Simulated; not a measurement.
Method: DFT PBE, scalar-relativistic, plane waves, PAW. All cells share a 420 eV cutoff and Γ-centred k meshes spaced at most about 0.3 Å⁻¹ (about 0.25 or finer for metals, 2π included). No spin polarisation.

Temperature and zero-point effects are left out.

Compare these two cells of Zr3PdSe4, each relaxed at this level.

A.

```xyz
8
Lattice="3.3752 0.0000 0.0000 0.0000 3.3752 0.0000 0.0000 0.0000 13.3293" Properties=species:S:1:pos:R:3 pbc="T T T"
Zr    1.6876    1.6876    3.1808
Zr    1.6876    1.6876    6.6647
Zr    1.6876    1.6876   10.1485
Pd    1.6876    1.6876    0.0000
Se    0.0000    0.0000   11.5792
Se    0.0000    0.0000    1.7502
Se    0.0000    0.0000    5.0251
Se    0.0000    0.0000    8.3043
```

B.

```xyz
8
Lattice="3.8724 -5.4766 0.0000 3.8724 5.4766 0.0000 0.0000 0.0000 3.8887" Properties=species:S:1:pos:R:3 pbc="T T T"
Zr    1.9362    2.7383    1.9444
Zr    1.9362   -2.7383    1.9444
Zr    3.8724    0.0000    0.0000
Pd    0.0000    0.0000    0.0000
Se    3.8724    2.7846    0.0000
Se    3.8724   -2.7846    0.0000
Se    5.8449    0.0000    1.9444
Se    1.8998    0.0000    1.9444
```

**Question.** Which would you expect to be lower, and how large is the difference?

**Answer.** A is lower, by 26 meV/atom. A has Zr and Pd ordered on caesium chloride sites, space group P4/mmm (No. 123), 19.0 Å³/atom and no gap on its mesh; B has Zr and Pd ordered on rock salt sites, space group Cmmm (No. 65), 20.6 Å³/atom and no gap. Counting Se atoms around Pd and Zr (those within 1.25 times the shortest such distance or 1.15 times the sum of covalent radii, 1.27 where that leaves under three), A has Zr 8, Pd 8 and B has Zr 6, Pd 6. The denser one is the lower, and pressure would at first widen the difference. In A, Zr on a site of symmetry 4mm has 4 Se at 2.78 Å, 4 Se at 3.02 Å, 1 Pd at 3.18 Å and 5 Zr at 3.38–3.48 Å; Pd is surrounded by 8 Se at 2.96 Å, 2 Zr at 3.18 Å and 4 Pd at 3.38 Å; Se on its first site has 4 Zr at 2.78 Å, 4 Pd at 2.96 Å and 6 Se at 3.27–3.50 Å; 2 more sites not described. In B, Zr on a site of symmetry 2/m is surrounded by 6 Se at 2.74 Å; around Pd lie 6 Se at 2.69–2.72 Å; Se on a site of symmetry m2m has 1 Pd at 2.69 Å and 5 Zr at 2.74–2.78 Å; 2 more sites not described. Both come from invented guesses. The lowest form computed isn't among them: it has Zr and Pd ordered on tungsten carbide sites, space group P-6m2 (No. 187), 20.3 Å³/atom and lies 117 meV/atom below the best shown.

For metals, differences of a few meV/atom aren't resolved. Cells relaxed within their symmetry can be saddle points. Some candidate types were left out of the draw beforehand, so a known form may be missing.
